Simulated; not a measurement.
**As started on an O site in bixbyite In2O3, 80 atoms, charge +1**

Theory: DFT, PBEsol, PAW, plane waves.

Command:

```sh
dft run in.yaml --threads 8 --pin off --max-ram 118750MiB --runs-dir r --events-out ev --progress --plain --backend cuda --devices 0,
```

The input less its lattice and atoms (starting moments on atoms near the defect: 2 μB in all):

```yaml
crystal:
  symmetry: { detect: false }
kpoints:
  mp_grid: { grid: [1, 1, 1], shift: [0.25, 0.25, 0.25] }
hamiltonian:
  xc: pbesol
total_charge: 1
magnetization:
  spin_polarized: true
scf:
  occupations: { method: fermi_dirac, width: 0.01 }
relax:
  f_tol: 0.03
  max_steps: 80
  escape_saddle: false
  adjacent_minimum: "off"
output:
  forces: true
  eigenvalues: true
  populations: true
  charged_corrections: { epsilon: 9 }
```

Start:

```
In O As
1.0
    10.16144    0.00000    0.00000
     0.00000   10.16144    0.00000
     0.00000    0.00000   10.16144
In O As
32 47 1
Direct
  0.24924 0.24866 0.24999
  0.46734 0.99954 0.25112
  0.03289 0.00249 0.74818
  0.25003 0.46423 0.00312
  0.75022 0.03427 0.99976
  0.99937 0.24968 0.46501
  0.99881 0.75011 0.03410
  0.03297 0.49845 0.25238
  0.25379 0.03256 0.49940
  0.49918 0.24883 0.03198
  0.53261 0.49729 0.24994
  0.75040 0.53232 0.99972
  0.24984 0.96732 0.00021
  0.49763 0.25164 0.53489
  0.53146 0.00173 0.75278
  0.96845 0.99616 0.24609
  0.74895 0.24515 0.25628
  0.75073 0.46569 0.50137
  0.25037 0.53341 0.50133
  0.99949 0.75320 0.53419
  0.00209 0.24756 0.96481
  0.24981 0.74813 0.25235
  0.49921 0.75101 0.46806
  0.25201 0.25172 0.75125
  0.46616 0.50060 0.74833
  0.75100 0.75143 0.75023
  0.25134 0.75045 0.74751
  0.74974 0.74820 0.24689
  0.74941 0.24992 0.75079
  0.96779 0.50121 0.75497
  0.75467 0.96562 0.49721
  0.50146 0.75056 0.96701
  0.38766 0.15643 0.38143
  0.10996 0.15380 0.62176
  0.38340 0.38964 0.15530
  0.38043 0.61430 0.34475
  0.61937 0.11008 0.15275
  0.15734 0.38209 0.38850
  0.34438 0.38207 0.61224
  0.15448 0.62044 0.10792
  0.11123 0.34385 0.11456
  0.11858 0.11113 0.34898
  0.34666 0.11809 0.10859
  0.60693 0.64979 0.11660
  0.38835 0.84704 0.11712
  0.84482 0.88226 0.11101
  0.65456 0.37950 0.10922
  0.88490 0.11205 0.84263
  0.65437 0.12024 0.60869
  0.84349 0.11852 0.39158
  0.38200 0.11022 0.65281
  0.88995 0.34758 0.62089
  0.88746 0.15266 0.11787
  0.88111 0.39263 0.34584
  0.88367 0.60804 0.15576
  0.11195 0.84690 0.88344
  0.11844 0.60931 0.65484
  0.11880 0.38979 0.84395
  0.11201 0.65452 0.38294
  0.61551 0.89238 0.34252
  0.11922 0.88702 0.15341
  0.34870 0.88075 0.38898
  0.15633 0.88493 0.60713
  0.34591 0.61855 0.89059
  0.39325 0.34437 0.88374
  0.60979 0.15225 0.88507
  0.15440 0.11804 0.88959
  0.89181 0.65486 0.88261
  0.88087 0.89085 0.65365
  0.65314 0.88103 0.89283
  0.60887 0.84699 0.62030
  0.39001 0.65783 0.62069
  0.88946 0.84429 0.38287
  0.61599 0.60919 0.84505
  0.62129 0.39044 0.65665
  0.38552 0.89202 0.84818
  0.84388 0.61722 0.61087
  0.65465 0.61798 0.39263
  0.84731 0.37971 0.89089
  0.60500 0.34271 0.38176
```

Steps:

```json
{"step": "start", "energy less the first (eV)": "0.000", "largest force component (eV/Å)": "6.707"}
{"step": "1", "energy less the first (eV)": "-3.479", "largest force component (eV/Å)": "2.062"}
{"step": "2", "energy less the first (eV)": "-4.540", "largest force component (eV/Å)": "0.653"}
{"step": "3", "energy less the first (eV)": "-4.705", "largest force component (eV/Å)": "0.440"}
{"step": "4", "energy less the first (eV)": "-4.756", "largest force component (eV/Å)": "0.243"}
{"step": "5", "energy less the first (eV)": "-4.780", "largest force component (eV/Å)": "0.111"}
{"step": "6", "energy less the first (eV)": "-5.060", "largest force component (eV/Å)": "1.007"}
{"step": "7", "energy less the first (eV)": "-5.117", "largest force component (eV/Å)": "1.021"}
{"step": "8", "energy less the first (eV)": "-5.641", "largest force component (eV/Å)": "0.593"}
{"step": "9", "energy less the first (eV)": "-5.801", "largest force component (eV/Å)": "0.543"}
{"step": "10", "energy less the first (eV)": "-5.849", "largest force component (eV/Å)": "0.257"}
{"step": "11", "energy less the first (eV)": "-5.867", "largest force component (eV/Å)": "0.120"}
{"step": "12", "energy less the first (eV)": "-5.871", "largest force component (eV/Å)": "0.134"}
{"step": "13", "energy less the first (eV)": "-5.873", "largest force component (eV/Å)": "0.034"}
{"step": "14", "energy less the first (eV)": "-5.873", "largest force component (eV/Å)": "0.017"}
```

End:

```xyz
80
Lattice="10.1614 0.0000 0.0000 0.0000 10.1614 0.0000 0.0000 0.0000 10.1614" Properties=species:S:1:pos:R:3 pbc="T T T"
In    2.4794    2.5479    2.4204
In    4.7825   10.1004    2.4318
In    0.3595   10.1504    7.6246
In    2.4877    4.7879   10.1274
In    7.6590    0.2950   10.1435
In    0.0213    2.5434    4.7386
In   10.1612    7.6252    0.3516
In    0.3126    5.0976    2.5651
In    2.5445    0.3530    5.0935
In    5.0890    2.5438    0.2828
In    5.2888    5.2051    2.3836
In    7.6279    5.4233   10.1551
In    2.5405    9.8157   10.1392
In    5.1319    2.5709    6.0422
In    5.4728   10.0990    7.6544
In    9.8461   10.1292    2.5725
In    7.6715    2.4600    2.4662
In    7.7059    4.7982    5.1680
In    2.5590    5.4188    5.0687
In    0.0298    7.6346    5.4417
In    0.0035    2.5324    9.8427
In    2.4965    7.6704    2.5562
In    5.0868    7.6320    4.7304
In    2.4794    2.5584    7.6642
In    4.7248    5.1662    7.6680
In    7.6480    7.6288    7.6334
In    2.5462    7.6339    7.6116
In    7.6450    7.5844    2.5684
In    7.7348    2.5337    7.6844
In    9.8544    5.1112    7.6526
In    7.6425    9.8160    5.0872
In    5.0828    7.6423    9.8155
O     4.1169    1.6877    3.6216
O     1.1301    1.5675    6.2805
O     3.7904    3.9989    1.4279
O     3.8460    6.3047    3.4924
O     6.2885    1.0241    1.4372
O     1.5670    3.8832    3.9415
O     3.4516    3.9320    6.3152
O     1.5405    6.3019    1.1337
O     1.0338    3.5463    1.2103
O     1.2811    1.1232    3.5149
O     3.5145    1.2038    1.0467
O     6.2028    6.7015    1.1973
O     3.9346    8.5692    1.1801
O     8.6114    8.9366    1.1406
O     6.6425    3.8919    1.0595
O     9.0043    1.0907    8.6331
O     6.7540    1.1456    6.3340
O     8.6787    1.1609    3.9824
O     3.8548    1.0595    6.6853
O     9.1041    3.5289    6.3036
O     9.0842    1.5224    1.2134
O     8.8798    3.9545    3.5517
O     8.9463    6.1800    1.5793
O     1.1254    8.5908    8.9630
O     1.2239    6.2020    6.6538
O     1.1918    3.9762    8.6250
O     1.1123    6.6509    3.8970
O     6.2988    9.0034    3.5079
O     1.2057    9.0718    1.5659
O     3.5474    9.0696    3.9442
O     1.5910    8.9708    6.1941
O     3.4979    6.3163    9.0555
O     3.9923    3.5096    8.9011
O     6.2124    1.5823    8.9165
O     1.5593    1.2032    9.0502
O     9.0520    6.6528    8.9778
O     8.9843    9.0483    6.6602
O     6.6772    8.9414    9.0519
O     6.2250    8.5711    6.2675
O     3.9707    6.6690    6.2631
O     9.0496    8.5608    3.8997
O     6.2830    6.2395    8.6182
O     6.4132    4.0921    6.7888
O     3.8959    9.0440    8.5855
O     8.6387    6.3161    6.2293
O     6.6180    6.1471    3.9642
O     8.6450    3.8886    9.0695
As    5.4711    2.9935    3.6987
```

The calculation finished and met its thresholds.

Time: 30 s of wall time on one NVIDIA GB300 with 8 processor threads, on a host shared with other runs; peak host memory 2.3 GiB.

Question: How much energy did the relaxation gain, and which atom moved most?

Answer: 5.87 eV in 14 steps, from a start with small random displacements; atom 80 (As) moved 0.85 Å, the median atom 0.06 Å (drift of the whole cell removed).

The moment started at 2 μB and ended at 0.0 μB; no other spin state is shown. The program warned that the state may not be the lowest. The one k point has no symmetry partners, which can distort the end along one axis.
